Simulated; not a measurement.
Na started on a Si site and a Si vacancy, 4.43 Å apart on the ideal sites in α-quartz SiO2, 71 atoms, charge +1

All numbers come from an electronic-structure code (PAW, plane waves, no spin–orbit coupling) at the single k point (¼, ¼, ¼) without its symmetry partners. The atoms were relaxed with PBEsol in a fixed cell; other functionals are single points on those atoms unless said otherwise. The valence top and gap of the host come from its small cell on a dense mesh, with the band extrema sought between the mesh points, lined up by the mean potential, PBEsol gap 5.72 eV, HSE06 gap 7.67 eV, r²SCAN gap 6.49 eV. The charge correction uses an assumed dielectric constant of 4.5.

Cell: a = 9.902 Å, b = 9.902 Å, c = 10.886 Å, α = 90.00°, β = 90.00°, γ = 120.00°.

Nearest atoms after relaxation, from the placed atom (for vacancies from the middle of the vacant sites): O at 2.16 Å, O at 2.21 Å, O at 2.21 Å, O at 2.38 Å, O at 2.41 Å, O at 2.89 Å, Si at 2.94 Å, O at 2.96 Å.

Chemical potentials μ are those of reference phases of the elements at zero temperature by the same functional (the usual solids, diamond for C, grey Sn, and the molecules H2, N2, O2, F2, Cl2, Br2 and S8).

| functional | E(defect) − E(host) − Σ nμ + q·E_VBM (eV) | monopole (eV) | alignment (eV) | formation energy at E_F = VBM (eV) | moment (μB) | wall time, shared host |
| --- | --- | --- | --- | --- | --- | --- |
| PBEsol | 26.08 | 0.47 | -0.29 | 26.26 | 6.0 | 34 s on NVIDIA GB200 (relaxation) |
| HSE06 | 27.00 | 0.47 | -0.29 | 27.18 | 6.0 | 30 s on NVIDIA GB200 |
| r²SCAN | 27.37 | 0.47 | -0.30 | 27.54 | 6.0 | 6.8 s on NVIDIA GB200 |

HSE06 one-electron levels near the gap (the ten most localised at most), from the host's valence top, not corrected for the charge's images:

```tsv
level (eV)	spin	filling	atoms sharing it	element of the atom with most weight
0.69	down	1.00	5.0	O
0.72	down	1.00	3.9	O
1.03	up	1.00	2.8	O
1.16	down	1.00	3.8	O
2.78	down	0.00	2.1	O
3.06	down	0.00	2.7	O
3.11	down	0.00	2.5	O
3.35	down	0.00	1.7	O
4.31	down	0.00	1.9	O
4.68	down	0.00	2.3	O
```

r²SCAN one-electron levels near the gap (the ten most localised at most), from the host's valence top, not corrected for the charge's images:

```
level (eV)  spin  filling  atoms sharing it  element of the atom with most weight
      0.50    up     1.00               3.2                                     O
      0.58  down     1.00               5.6                                     O
      1.36  down     0.00               3.9                                     O
      1.52  down     0.00               2.7                                     O
      1.58  down     0.00               3.0                                     O
      1.94  down     0.00               2.3                                     O
      2.46  down     0.00               2.1                                     O
      3.00  down     0.00               2.4                                     O
      5.91    up     0.00               3.5                                     O
      6.02  down     0.00               3.5                                     O
```

PBEsol tends to spread a hole over several anions where a hybrid would trap it on one, and single points on PBEsol atoms lack that distortion.

All elements are taken at their own reference at once; growth conditions shift these energies, within the limits that competing phases set.

One k point and a cell of this size can leave errors of several tenths of an eV in such numbers.
